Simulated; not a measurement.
Level of theory: DFT PBE, scalar-relativistic, plane waves, PAW. Settings: cutoff 420 eV, Γ-centred meshes spaced at most about 0.3 Å⁻¹, and about 0.25 Å⁻¹ or finer for metals (2π included), Gaussian smearing. No spin polarisation in the final relaxations.

Temperature and zero-point effects are left out. All come from trial cells, and lower structures may exist.

Question: These unrelaxed guesses for InWSe₃ are each relaxed within their symmetry. Order them by the energy at which they end, lowest first.
A.

```
In W Se
1.0
     6.84049    0.00000    0.00000
    -3.42025    5.92404    0.00000
     0.00000    0.00000    5.72883
In W Se
2 2 6
Direct
  0.33333 0.66667 0.75000
  0.66667 0.33333 0.25000
  0.00000 0.00000 0.00000
  0.00000 0.00000 0.50000
  0.15450 0.84550 0.25000
  0.30900 0.15450 0.75000
  0.15450 0.30900 0.25000
  0.84550 0.15450 0.75000
  0.69100 0.84550 0.25000
  0.84550 0.69100 0.75000
```

B.

```
In W Se
1.0
     3.31298    1.91275    3.92701
    -3.31298    1.91275    3.92701
     0.00000   -3.82550    3.92701
In W Se
1 1 3
Direct
  0.50000 0.50000 0.50000
  0.00000 0.00000 0.00000
  0.00000 0.22831 0.77169
  0.22831 0.77169 0.00000
  0.77169 0.00000 0.22831
```

C.

```
In W Se
1.0
     4.78912    0.00000    0.00000
     0.00000    4.78912    0.00000
     0.00000    0.00000    4.78912
In W Se
1 1 3
Cartesian
  2.3946 2.3946 2.3946
  0.0000 0.0000 0.0000
  2.3946 0.0000 0.0000
  0.0000 2.3946 0.0000
  0.0000 0.0000 2.3946
```

Answer: A (ends in P6_3/mmc, hexagonal perovskite (2H) type, 0 meV/atom), C (ends in Pm-3m, cubic perovskite type, 221 meV/atom), B (ends in R32, 0.42 eV/atom).

These runs have no spin–orbit coupling, which can matter for W. In Pm-3m, R32 an odd number of electrons in the primitive cell allows no gap without spin; a larger cell or a magnetic state could open one. A magnetic state wasn't ruled out in cells without spin, among them Pm-3m, R32. Cells relaxed within their symmetry can be saddle points. Some structure types and database cells were kept out of the candidates from the start, so a known form may be missing.

Time and hardware: 3 of the runs behind this (PBE cell relaxation; inputs of 5 to 10 atoms) took 53 s to 3.8 min of wall time each, on one thread of Arm Neoverse V2. Launch command: `dft run input.yaml --threads 1 --pin off --max-ram 2560MiB --backend cpu --events-out ev --progress --plain --runs-dir out`. The hosts were shared with other jobs. The program was a development build.
